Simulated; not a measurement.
The system is TiSe.

```xyz
2
Lattice="3.4034 0.0000 0.0000 0.0000 3.4034 0.0000 0.0000 0.0000 3.4034" Properties=species:S:1:pos:R:3 pbc="T T T"
Ti    0.0000    0.0000    0.0000
Se    1.7017    1.7017    1.7017
```

The cell comes from a database or a generator and needn't be the stable form of this composition.

| Quantity | Value |
| --- | --- |
| Program | unnamed code |
| Task | relaxation of cell and atoms |
| Functional | PBE |
| Dispersion | D3(BJ)-ATM |
| Potentials or basis | built-in PAW |
| Cutoff | 420 eV (not typed: the program's choice for these potentials) |
| k mesh | 8 × 8 × 8 |
| Occupations | fermi-dirac, width 0.05 eV |
| Spin | no spin polarisation |

At the start: volume 19.71 Å³/atom.

Q: How do energy, volume and symmetry change on relaxing?

A: It ends after 6 steps and the volume is 15.75 Å³/atom (-20.1 %); space group Pm-3m (No. 221, to 0.05 Å).

The path:
| step | energy change (eV) | largest force (eV/Å) | volume (Å³) |
| --- | --- | --- | --- |
| 1 | 0.0000 | 0.0000 | 39.42 |
| 2 | -0.4684 | 0.0000 | 33.93 |
| 3 | -0.5160 | 0.0000 | 30.33 |
| 4 | -0.5346 | 0.0000 | 31.55 |
| 5 | -0.5346 | 0.0000 | 31.50 |
| 6 | -0.5334 | 0.0000 | 31.50 |

Final structure:
```yaml
crystal:
  lattice:
    - [3.15812, 0.00000, 0.00000]
    - [0.00000, 3.15812, 0.00000]
    - [0.00000, 0.00000, 3.15812]
  atoms:
    - { symbol: Ti, position: [0.00000, 0.00000, 0.00000] }
    - { symbol: Se, position: [0.50000, 0.50000, 0.50000] }
```

Caveat: the volume moved by over 15 %; the plane-wave basis is chosen anew once the cell has moved, so the energies of steps on either side of that aren't comparable; pairwise dispersion overbinds metals, which lowers pressure and volume.

Cost: the run behind this (2 atoms in its input) needed 5.9 s on 2 threads of Arm Neoverse V2, with a peak memory of 0.33 GiB. Command: `dft run input.yaml --threads 2 --pin off --max-ram 5632MiB --backend cpu --events-out ev --progress --plain --runs-dir out`. The host was shared with other jobs. The program was a development build.
